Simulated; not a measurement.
A free-standing MoSi2N4-type monolayer of WSi2P4, relaxed with r2SCAN. In-plane lattice: a = 3.469 Å, b = 3.469 Å, γ = 120.0°; thickness between the outer nuclei 9.28 Å. W has 6 P at 2.45 Å; P has 1 Si at 2.23 Å and 3 W at 2.45 Å; Si has 4 P at 2.23–2.24 Å; P has 3 Si at 2.24 Å.

The questions ask for values computed with an electronic-structure code on this geometry. Note: simulated data, non-magnetic, for a generated structure that need not be the stable one.

**Question.** Is there a gap with r2SCAN, and of what kind?

**Answer.** The r2SCAN gap is direct at K: 0.57 eV.

**Question.** What does PBE give for the gap (12×12×1 mesh)?

**Answer.** With PBE the gap is 0.50 eV and direct, at K. The gap differs by -0.07 eV from r2SCAN's.

**Question.** How does the gap change from r2SCAN to PBE+SOC (12×12×1)?

**Answer.** With PBE+SOC the gap is 0.26 eV and direct, at K. Spin-orbit coupling itself accounts for -0.237 eV. The gap differs by -0.31 eV from r2SCAN's.

**Question.** Estimate the gap with HSE06 on 6×6×1.

**Answer.** With HSE06 the gap is 0.79 eV and direct, at K. The gap differs by +0.22 eV from r2SCAN's.

Only the levels marked +SOC include spin-orbit coupling.

The meshes of the hybrids are coarse, so their gaps aren't converged to the digits shown.

For some runs the program warns that the potential is rough where the density is thin, which bears on empty states near the vacuum.

Run times: 6 timed runs behind this (inputs of 7 atoms) needed 4.2 to 84 s of wall time each (median 18 s), on 4 threads of AMD EPYC 9R45 (Zen 5). Among them: PBE band structure, 4.2 s; r2SCAN single point, 7.4 s; PBE relaxation, 17 s; r2SCAN relaxation, 26 s; HSE06 single point, 84 s. The times give a sense of scale, and aren't a controlled comparison. The hosts were shared with other jobs. The program was a development build.
